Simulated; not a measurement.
## Polar KTaO3 (001), KO below and TaO2 above films against thickness

At which thickness, if any, does a KTaO3 (001), KO below and TaO2 above film lose its gap?

Calculated with an electronic-structure code; plane-wave DFT, PBE, built-in PAW.

This is a report of a sequence of runs, with most program output left out.

### 1. The starting structure

The cell holds 5 atoms: 1 K, 3 O and 1 Ta. Its edges and angles: a = 3.990 Å, b = 3.990 Å, c = 19.995 Å, α = 90.0°, β = 90.0°, γ = 90.0°. It derives from KTaO3 (perovskite KTaO3). Vacuum lies along c.

### 2. Relaxing the slab, 5 atoms, units 1

The structure is relaxed first, because levels and dipoles at a surface follow the positions of the outer atoms.

input.yaml

```yaml
crystal:
  lattice:
    - [3.99, 0.0, 0.0]
    - [0.0, 3.99, 0.0]
    - [0.0, 0.0, 19.995]
  atoms:
    - { symbol: K, position: [0.0, 0.0, 0.4501125281] }
    - { symbol: O, position: [0.5, 0.5, 0.4501125281] }
    - { symbol: Ta, position: [0.5, 0.5, 0.5498874719] }
    - { symbol: O, position: [0.0, 0.5, 0.5498874719] }
    - { symbol: O, position: [0.5, 0.0, 0.5498874719] }
kpoints:
  mp_grid: { grid: [8, 8, 1] }
hamiltonian:
  xc: pbe
scf:
  occupations: { method: fermi_dirac, width: 0.03 }
  convergence: { dr2_threshold: 1.0e-09 }
efield:
  axis: 3
  dipole_correction: true
  ramp_position: 0.97
  ramp_width: 0.06
relax:
  f_tol: 0.01
  max_steps: 100
output:
  eigenvalues: true
  dos: { projected: true, e_range: [-7, 7] }
  write_potential: true
  write_density: true
  volumetric_format: npy
```

The run is started by

```console
$ dft run input.yaml --threads 4 --pin off --max-ram 12288MiB --backend cpu --events-out ev --progress --plain --runs-dir out
```

It took 18 s on 4 threads of Arm Neoverse V2, shared host; peak memory 0.6 GiB; 68 s of CPU time.

Relaxation path:

```tsv
step	energy less that of the first step (eV)	largest force component (eV/Å)
1	0.0000	6.7442
2	-0.8189	1.1159
3	-0.8448	0.4414
4	-0.8554	0.1326
5	-0.8560	0.0081
```

The run keeps the 8 symmetry operations that it works with, so distortions that break them were not tested.

The atoms that moved most (Å):

```tsv
atom	dx	dy	dz	length
Ta3	0.000	0.000	-0.153	0.153
O4	0.000	0.000	0.110	0.110
O5	0.000	0.000	0.110	0.110
K1	0.000	0.000	-0.091	0.091
O2	0.000	0.000	0.024	0.024
```

Final coordinates:

```xyz
5
Lattice="3.9900 0.0000 0.0000 0.0000 3.9900 0.0000 0.0000 0.0000 19.9950" Properties=species:S:1:pos:R:3
K     0.0000    0.0000    8.9088
O     1.9950    1.9950    9.0239
Ta    1.9950    1.9950   10.8425
O     0.0000    1.9950   11.1049
O     1.9950    0.0000   11.1049
```

Numbers from this step:

| Item | Value |
| --- | --- |
| gap on the k-mesh | 2.121 eV |
| dipole along the normal | -0.2034 e·Å |
| step between the vacuum levels | 2.312 eV |
| ionisation energy, upper face | 5.562 eV |
| electron affinity, upper face | 3.441 eV |
| ionisation energy, lower face | 3.251 eV |

Running mean over 3.99 Å of the planar mean; the ramp of the sawtooth is left out. Electron's electrostatic potential energy less the Fermi level against z:

```tsv
z (Å)	electron's electrostatic potential energy less the Fermi level (eV)
3.0	2.19
3.5	2.19
4.0	2.19
4.5	2.19
5.0	2.19
5.5	2.18
6.0	2.11
6.5	1.73
7.0	0.632
7.5	-0.418
8.0	-0.883
8.5	-1.68
9.0	-3.46
9.5	-5.14
10.0	-5.46
10.5	-4.90
11.0	-3.53
11.5	-2.20
12.0	-1.45
12.5	-0.351
13.0	1.73
13.5	3.70
14.0	4.35
14.5	4.47
15.0	4.49
15.5	4.50
16.0	4.50
16.5	4.50
17.0	4.50
```

The density of states has structure finer than the step of the table below, so its rows give means over 0.2 eV, whole bins alone (the curve runs from -7 to 1.98 eV). Peaks (eV: height): -5.04: 4.65, -4.79: 7.34, -4.65: 7.39, -4.44: 10.9, -4.33: 14.6, -3.95: 5.62, -2.33: 14.0.

The density of states by energy, zero at the Fermi level of the run, which the smearing sets inside the gap; means over each step:

```tsv
energy (eV)	density of states (states/eV a cell)
-6.8	0
-6.6	0.0692
-6.4	2.16
-6.2	2.52
-6.0	1.35
-5.8	1.13
-5.6	1.13
-5.4	1.22
-5.2	2.64
-5.0	4.10
-4.8	4.91
-4.6	5.79
-4.4	9.16
-4.2	6.92
-4.0	4.63
-3.8	3.46
-3.6	3.18
-3.4	2.02
-3.2	2.75
-3.0	1.39
-2.8	4.37
-2.6	4.20
-2.4	7.99
-2.2	5.23
-2.0	2.50
-1.8	1.16
-1.6	1.07
-1.4	0.848
-1.2	0.792
-1.0	0.0406
-0.8	0
-0.6	0
-0.4	0
-0.2	0
0.0	0
0.2	0
0.4	0
0.6	0
0.8	0
1.0	0.00372
1.2	0.0981
1.4	0.238
1.6	0.673
1.8	0.999
```

Projected DOS per atom over height of the atomic layer and energy from the Fermi level. Layers: KO TaO2 from below.

Values in states/eV, 22 rows by 2 columns, each cell a mean:
```
0.18 0.13
0.01 0.08
0.00 0.01
0.00 0.00
0.00 0.00
0.00 0.00
0.00 0.00
0.00 0.11
0.00 0.31
0.02 0.56
0.93 1.60
0.44 1.08
0.18 0.56
0.41 0.62
0.72 0.86
2.26 1.23
0.93 1.07
0.29 0.84
0.02 0.36
0.01 0.52
0.00 0.60
0.00 0.00
```
Columns: height of the atomic layer (Å) from 8.97 to 11.0; rows upwards: energy from the Fermi level (eV) from -6.95 to 1.96.

The relaxation took 5 steps and lowered the energy by 0.86 eV; the largest force on the free atoms ends at 0.0081 eV/Å.

The vacuum levels of the two faces differ by 2.31 eV, and the gap is 2.12 eV.

### 3. Relaxation, 10 atoms, units 2

System of this step: KTaO3 (001), KO below and TaO2 above, 2 units. The cell holds 10 atoms: 2 K, 6 O and 2 Ta. Cell: a = 3.990 Å, b = 3.990 Å, c = 23.985 Å, α = 90.0°, β = 90.0°, γ = 90.0°. It derives from KTaO3 (perovskite KTaO3). Vacuum lies along c.

The next thickness, treated alike, to follow how potential and charge build up across the film.

input.yaml, the sections that differ from step 2:

```yaml
crystal:
  lattice:
    - [3.99, 0.0, 0.0]
    - [0.0, 3.99, 0.0]
    - [0.0, 0.0, 23.985]
  atoms:
    - { symbol: K, position: [0.0, 0.0, 0.3752345216] }
    - { symbol: O, position: [0.5, 0.5, 0.3752345216] }
    - { symbol: Ta, position: [0.5, 0.5, 0.4584115072] }
    - { symbol: O, position: [0.0, 0.5, 0.4584115072] }
    - { symbol: O, position: [0.5, 0.0, 0.4584115072] }
    - { symbol: K, position: [0.0, 0.0, 0.5415884928] }
    - { symbol: O, position: [0.5, 0.5, 0.5415884928] }
    - { symbol: Ta, position: [0.5, 0.5, 0.6247654784] }
    - { symbol: O, position: [0.0, 0.5, 0.6247654784] }
    - { symbol: O, position: [0.5, 0.0, 0.6247654784] }
output:
  eigenvalues: true
  dos: { projected: true, e_range: [-7, 7] }
  write_potential: true
  write_density: true
  volumetric_format: npy
  elf: true
# kpoints, hamiltonian, scf, efield, relax: as in step 2
```

The job ended after 61 s (4 threads; peak memory 0.88 GiB; 4 min of CPU time).

Relaxation path:

```tsv
step	energy less that of the first step (eV)	largest force component (eV/Å)
1	0.0000	6.6157
2	-1.5239	3.1170
3	-1.7179	1.5433
4	-1.7816	0.1719
5	-1.7868	0.1404
6	-1.7872	0.0118
7	-1.7872	0.0026
```

The run keeps the 8 symmetry operations that it works with, so distortions that break them were not tested.

The atoms that moved most (Å):

```tsv
atom	dx	dy	dz	length
K1	0.000	0.000	-0.272	0.272
O9	0.000	0.000	0.255	0.255
O10	0.000	0.000	0.255	0.255
Ta3	0.000	0.000	-0.235	0.235
O7	0.000	0.000	0.148	0.148
O2	0.000	0.000	-0.077	0.077
O4	0.000	0.000	-0.024	0.024
O5	0.000	0.000	-0.024	0.024
```

Final coordinates:

```xyz
10
Lattice="3.9900 0.0000 0.0000 0.0000 3.9900 0.0000 0.0000 0.0000 23.9850" Properties=species:S:1:pos:R:3
K     0.0000    0.0000    8.7283
O     1.9950    1.9950    8.9235
Ta    1.9950    1.9950   10.7596
O     0.0000    1.9950   10.9712
O     1.9950    0.0000   10.9712
K     0.0000    0.0000   12.9816
O     1.9950    1.9950   13.1384
Ta    1.9950    1.9950   14.9654
O     0.0000    1.9950   15.2405
O     1.9950    0.0000   15.2405
```

Numbers from this step:

* gap on the k-mesh: 1.788 eV
* dipole along the normal: -0.2124 e·Å
* step between the vacuum levels: 2.414 eV
* ionisation energy, upper face: 5.538 eV
* electron affinity, upper face: 3.750 eV
* ionisation energy, lower face: 3.124 eV

The density of states has structure finer than the step of the table below, so its rows give means over 0.25 eV, whole bins alone (the curve runs from -7 to 1.98 eV). Peaks (eV: height): -5.600: 15.5, -5.490: 7.40, -4.400: 12.4, -3.530: 22.7, -2.510: 19.7, -2.370: 12.1, -2.020: 17.3.

Density of states against energy, zero at the Fermi level of the run, which the smearing sets inside the gap; means over each step:

energy (eV), density of states (states/eV a cell) and a bar:
```
    -6.75        1.6 ####
    -6.50        2.4 ######
    -6.25        4.1 ##########
    -6.00        3.6 #########
    -5.75        4.5 ###########
    -5.50        7.2 #################
    -5.25        5.3 #############
    -5.00        6.9 #################
    -4.75        6.7 ################
    -4.50        9.6 #######################
    -4.25        8.8 #####################
    -4.00        7.4 ##################
    -3.75        8.6 #####################
    -3.50       11.0 ###########################
    -3.25        5.8 ##############
    -3.00        4.1 ##########
    -2.75        9.4 #######################
    -2.50       12.5 ##############################
    -2.25        8.3 ####################
    -2.00        9.0 ######################
    -1.75        2.6 ######
    -1.50        1.5 ####
    -1.25        0.9 ##
    -1.00        0.6 ##
    -0.75        0.0 
    -0.50        0.0 
    -0.25        0.0 
     0.00        0.0 
     0.25        0.0 
     0.50        0.0 
     0.75        0.0 
     1.00        0.1 
     1.25        0.3 #
     1.50        0.6 #
     1.75        1.3 ###
```

Projected DOS per atom over height of the atomic layer and energy from the Fermi level. Layers: KO TaO2 KO TaO2 from below.

Ten even steps from '0' (0.00 states/eV) to '9' (1.92 states/eV), each cell a mean:
```
0000
0000
0000
0000
0000
0000
0000
0001
0001
1315
3526
4726
1312
9334
4424
2545
1524
1423
1462
0113
0301
0100
```
Columns: height of the atomic layer (Å) from 8.83 to 15.1; rows upwards: energy from the Fermi level (eV) from -6.95 to 1.96.

Electrostatic potential energy in the ca plane at fractional y = 0.500, with atoms of O and Ta within 0.2 Å of it. With pseudopotentials it is smooth inside the atoms' cores, unlike the true potential.

Ten even steps from '0' (-56 eV) to '9' (6 eV), each cell a mean:
```
99999999999952269999999941379999999999999999
99999999999986789999999986799999999999999999
99999999999765689999998655789999999999999999
99999995467410258974476311368999999999999999
99999972036200037841145100158999999999999999
99999983247300047952255100268999999999999999
99999998788643468997787533578999999999999999
99999999999877789999999877899999999999999999
99999999999974489999999964589999999999999999
99999999999941159999999830179999999999999999
```
Columns run along c (16.0 Å, from fractional 0.25 to 0.92 of the cell; values clipped at the 3rd and 97th percentile), rows up along a (4.0 Å). Atoms in or near the plane, at fractional coordinates: O at (0.37, 0.50), Ta at (0.45, 0.50), O at (0.46, 0.00), O at (0.55, 0.50), Ta at (0.62, 0.50), O at (0.64, 0.00).

Valence density in the ca plane at fractional y = 0.500, with atoms of O and Ta within 0.2 Å of it. It is the smooth field of the valence electrons, not physical close to the nuclei.

Values in e/Å³, 6 rows by 16 columns, each cell a mean:
```
0.0 0.0 0.0 0.0 0.0 0.0 0.0 0.1 0.9 2.9 0.2 0.0 0.3 3.1 0.4 0.0
0.0 0.0 0.0 0.0 0.0 0.0 0.2 0.5 0.8 1.0 0.2 0.6 0.5 1.3 0.1 0.0
0.0 0.0 0.0 0.0 0.0 0.0 1.4 4.0 2.8 3.1 0.7 4.5 2.2 3.7 0.3 0.0
0.0 0.0 0.0 0.0 0.0 0.0 1.0 2.8 2.3 2.6 0.5 3.1 1.7 3.3 0.3 0.0
0.0 0.0 0.0 0.0 0.0 0.0 0.1 0.2 0.5 0.9 0.1 0.2 0.3 1.0 0.2 0.0
0.0 0.0 0.0 0.0 0.0 0.0 0.0 0.0 1.3 4.1 0.2 0.0 0.4 4.5 0.6 0.0
```
Columns run along c (16.0 Å, from fractional 0.08 to 0.74 of the cell), rows up along a (4.0 Å). Atoms in or near the plane, at fractional coordinates: O at (0.37, 0.50), Ta at (0.45, 0.50), O at (0.46, 0.00), O at (0.55, 0.50), Ta at (0.62, 0.50), O at (0.64, 0.00).

ELF in the ca plane at fractional y = 0.500, with atoms of O and Ta within 0.2 Å of it. It is the smooth field of the valence electrons, not physical close to the nuclei.

Values, 6 rows by 16 columns, each cell a mean:
```
0.00 0.02 0.08 0.11 0.65 0.72 0.15 0.07 0.51 0.73 0.50 0.06 0.00 0.00 0.00 0.00
0.02 0.19 0.60 0.47 0.33 0.31 0.31 0.58 0.26 0.39 0.16 0.02 0.00 0.00 0.00 0.00
0.03 0.35 0.76 0.59 0.46 0.52 0.59 0.64 0.46 0.56 0.11 0.01 0.00 0.00 0.00 0.00
0.03 0.32 0.77 0.62 0.51 0.47 0.55 0.71 0.47 0.56 0.08 0.01 0.00 0.00 0.00 0.00
0.01 0.12 0.44 0.33 0.34 0.41 0.20 0.39 0.25 0.47 0.27 0.03 0.00 0.00 0.00 0.00
0.00 0.01 0.03 0.10 0.69 0.69 0.18 0.03 0.59 0.66 0.54 0.07 0.00 0.00 0.00 0.00
```
Columns run along c (16.0 Å, from fractional 0.25 to 0.92 of the cell), rows up along a (4.0 Å). Atoms in or near the plane, at fractional coordinates: O at (0.37, 0.50), Ta at (0.45, 0.50), O at (0.46, 0.00), O at (0.55, 0.50), Ta at (0.62, 0.50), O at (0.64, 0.00).

The relaxation took 7 steps and lowered the energy by 1.8 eV; the largest force on the free atoms ends at 0.0026 eV/Å.

The vacuum levels of the two faces differ by 2.41 eV, and the gap is 1.79 eV.

### 4. Before relaxing, 10 atoms, units 2

For comparison, the film as cut from the bulk, to show what relaxation does to the dipole.

Changes to input.yaml since step 3:

```diff
@@ -28,8 +28,3 @@
   ramp_width: 0.06
-relax:
-  f_tol: 0.01
-  max_steps: 100
 output:
-  eigenvalues: true
-  dos: { projected: true, e_range: [-7, 7] }
   write_potential: true
@@ -37,2 +32 @@
   volumetric_format: npy
-  elf: true
```

Elapsed: 10 s, on 4 threads; peak memory 0.88 GiB; 39 s of CPU time.

This step gave:

```yaml
energy_at_zero_smearing: -26353.5890 eV
work_function_upper_face: 2.231 eV
work_function_lower_face: 5.186 eV
dipole_along_the_normal: 0.2600 e·Å
step_between_the_vacuum_levels: -2.955 eV
```

The vacuum levels of the two faces differ by 2.96 eV, and there is no gap.

### 5. Relaxing the slab, 15 atoms, units 3

System of this step: KTaO3 (001), KO below and TaO2 above, 3 units. The cell holds 15 atoms: 3 K, 9 O and 3 Ta. Cell: a = 3.990 Å, b = 3.990 Å, c = 27.975 Å, α = 90.0°, β = 90.0°, γ = 90.0°. It derives from KTaO3 (perovskite KTaO3). Vacuum lies along c.

input.yaml

```yaml
crystal:
  lattice:
    - [3.99, 0.0, 0.0]
    - [0.0, 3.99, 0.0]
    - [0.0, 0.0, 27.975]
  atoms:
    - { symbol: K, position: [0.0, 0.0, 0.3217158177] }
    - { symbol: O, position: [0.5, 0.5, 0.3217158177] }
    - { symbol: Ta, position: [0.5, 0.5, 0.3930294906] }
    - { symbol: O, position: [0.0, 0.5, 0.3930294906] }
    - { symbol: O, position: [0.5, 0.0, 0.3930294906] }
    - { symbol: K, position: [0.0, 0.0, 0.4643431635] }
    - { symbol: O, position: [0.5, 0.5, 0.4643431635] }
    - { symbol: Ta, position: [0.5, 0.5, 0.5356568365] }
    - { symbol: O, position: [0.0, 0.5, 0.5356568365] }
    - { symbol: O, position: [0.5, 0.0, 0.5356568365] }
    - { symbol: K, position: [0.0, 0.0, 0.6069705094] }
    - { symbol: O, position: [0.5, 0.5, 0.6069705094] }
    - { symbol: Ta, position: [0.5, 0.5, 0.6782841823] }
    - { symbol: O, position: [0.0, 0.5, 0.6782841823] }
    - { symbol: O, position: [0.5, 0.0, 0.6782841823] }
kpoints:
  mp_grid: { grid: [8, 8, 1] }
hamiltonian:
  xc: pbe
scf:
  occupations: { method: fermi_dirac, width: 0.03 }
  convergence: { dr2_threshold: 1.0e-09 }
efield:
  axis: 3
  dipole_correction: true
  ramp_position: 0.97
  ramp_width: 0.06
relax:
  f_tol: 0.01
  max_steps: 100
output:
  eigenvalues: true
  dos: { projected: true, e_range: [-7, 7] }
  write_potential: true
  write_density: true
  volumetric_format: npy
```

Wall time 3.2 min (4 threads); peak memory 1.2 GiB.

The steps of the relaxation:

```tsv
step	energy less that of the first step (eV)	largest force component (eV/Å)
1	0.0000	4.4214
2	-1.2816	4.1823
3	-0.2692	10.6346
4	-1.9601	1.6493
5	-2.0992	1.0308
6	-2.1679	0.3902
7	-2.1791	0.1115
8	-2.1801	0.0377
9	-2.1802	0.0200
10	-2.1802	0.0015
```

Relaxation step 3 was tried and not accepted.

Forces are held to the 8 operations that the run works with; a distortion that breaks them can't arise in this run.

The atoms that moved most (Å):

```tsv
atom	dx	dy	dz	length
K1	0.000	0.000	-0.383	0.383
O15	0.000	0.000	0.362	0.362
O14	0.000	0.000	0.362	0.362
Ta3	0.000	0.000	-0.339	0.339
O12	0.000	0.000	0.254	0.254
O2	0.000	0.000	-0.182	0.182
K6	0.000	0.000	-0.162	0.162
O4	0.000	0.000	-0.132	0.132
```

Final coordinates:

```xyz
15
Lattice="3.9900 0.0000 0.0000 0.0000 3.9900 0.0000 0.0000 0.0000 27.9750" Properties=species:S:1:pos:R:3
K     0.0000    0.0000    8.6173
O     1.9950    1.9950    8.8184
Ta    1.9950    1.9950   10.6561
O     0.0000    1.9950   10.8635
O     1.9950    0.0000   10.8635
K     0.0000    0.0000   12.8282
O     1.9950    1.9950   13.0344
Ta    1.9950    1.9950   14.8798
O     0.0000    1.9950   15.0975
O     1.9950    0.0000   15.0975
K     0.0000    0.0000   17.0792
O     1.9950    1.9950   17.2339
Ta    1.9950    1.9950   19.0611
O     0.0000    1.9950   19.3374
O     1.9950    0.0000   19.3374
```

The density of states has structure finer than the step of the table below, so its rows give means over 0.25 eV, whole bins alone (the curve runs from -7 to 1.98 eV). Peaks (eV: height): -6.020: 19.7, -4.720: 18.2, -4.400: 18.3, -3.180: 32.6, -2.580: 21.1, -2.300: 20.1, -2.160: 23.6.

The density of states by energy, zero at the Fermi level of the run, which the smearing sets inside the gap; means over each step:

energy (eV), density of states (states/eV a cell) and a bar:
```
    -6.75        1.0 ##
    -6.50        4.5 ########
    -6.25        7.4 #############
    -6.00        9.6 #################
    -5.75        5.8 ##########
    -5.50        6.0 ##########
    -5.25        8.1 ##############
    -5.00       11.6 ####################
    -4.75       12.4 ######################
    -4.50       14.3 #########################
    -4.25       14.2 #########################
    -4.00       11.7 ####################
    -3.75        9.7 #################
    -3.50       10.1 ##################
    -3.25       13.4 #######################
    -3.00        6.6 ############
    -2.75       13.1 #######################
    -2.50       17.2 ##############################
    -2.25       16.3 ############################
    -2.00       11.4 ####################
    -1.75        7.6 #############
    -1.50        2.9 #####
    -1.25        1.0 ##
    -1.00        0.6 #
    -0.75        0.0 
    -0.50        0.0 
    -0.25        0.0 
     0.00        0.0 
     0.25        0.0 
     0.50        0.0 
     0.75        0.0 
     1.00        0.1 
     1.25        0.4 #
     1.50        0.9 ##
     1.75        1.2 ##
```

The relaxation took 10 steps and lowered the energy by 2.2 eV; the largest force on the free atoms ends at 0.0015 eV/Å.

The vacuum levels of the two faces differ by 2.15 eV, and the gap is 1.85 eV.

### 6. Before relaxing, 15 atoms, units 3

Changes to input.yaml since step 5:

```diff
@@ -33,8 +33,3 @@
   ramp_width: 0.06
-relax:
-  f_tol: 0.01
-  max_steps: 100
 output:
-  eigenvalues: true
-  dos: { projected: true, e_range: [-7, 7] }
   write_potential: true
```

It took 20 s on 4 threads; peak memory 1.3 GiB; 79 s of CPU time.

Numbers from this step:

```
energy at zero smearing        : -39531.3729 eV
work function, upper face      : 1.915 eV
work function, lower face      : 5.301 eV
dipole along the normal        : 0.2978 e·Å
step between the vacuum levels : -3.385 eV
```

The vacuum levels of the two faces differ by 3.39 eV, and there is no gap.

[end of part 1 of 2]

[Logs are printed without paths, hosts, clocks, repeated set-up lines and the standing remarks that a program may print on its own settings, such as how far it seeks lower states.]

[Hosts, paths, dates, database ids (printed as entryN), source tags and the programs' standing remarks are cut or masked in the printed files.]

[Maps of the electrostatic potential energy from the program leave out the sawtooth potential of an applied field or a dipole correction, so their vacuum need not be flat; planar profiles and work functions include it.]

[The density of states shown here was stored with 400 of the rows of the run's finer table, so its peaks can read low, often by over a quarter, or be missed, and its means over a window can be off by a tenth or more.]
